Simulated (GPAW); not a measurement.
The system is CuO.

```xyz
4
Lattice="3.4221 0.0000 0.0000 0.0000 3.4221 0.0000 0.0000 0.0000 4.2605" Properties=species:S:1:pos:R:3 pbc="T T T"
Cu    0.0000    1.7110    0.0000
Cu    1.7110    0.0000    2.1302
O     0.0000    0.0000    1.0651
O     0.0000    0.0000    3.1953
```

Measurements of this composition are mostly on another form, of space group No. 15.

Base run:

```yaml
Program: GPAW 26.7.0
Functional: RPBE
Potentials_or_basis: the program's PAW data sets (release 1.2.1) made for this functional
Cutoff: 800 eV
Basis: pw
k_mesh: 6 × 6 × 5
Occupations: fermi-dirac, width 0.05 eV
Spin: no spin polarisation
```

Its results: pressure 3.0 GPa.

Q: The run is repeated on the same cell with these changes: functional from RPBE to revPBE. What comes out?

A: Pressure 1.8 GPa.

Caveats: with this Cu data set, volumes or pressures lay over 1.5 % or 2 GPa off other programs in two to four cells of ten; the run has no spin polarisation.

Wall times with 4 atoms in the input: revPBE band structure, 3.4 min; RPBE band structure, 3.5 min. They ran on one thread of Intel Xeon Platinum 8259CL (Skylake/Cascade Lake). This isn't a like-for-like benchmark. The hosts were shared with other jobs, which can slow a run.
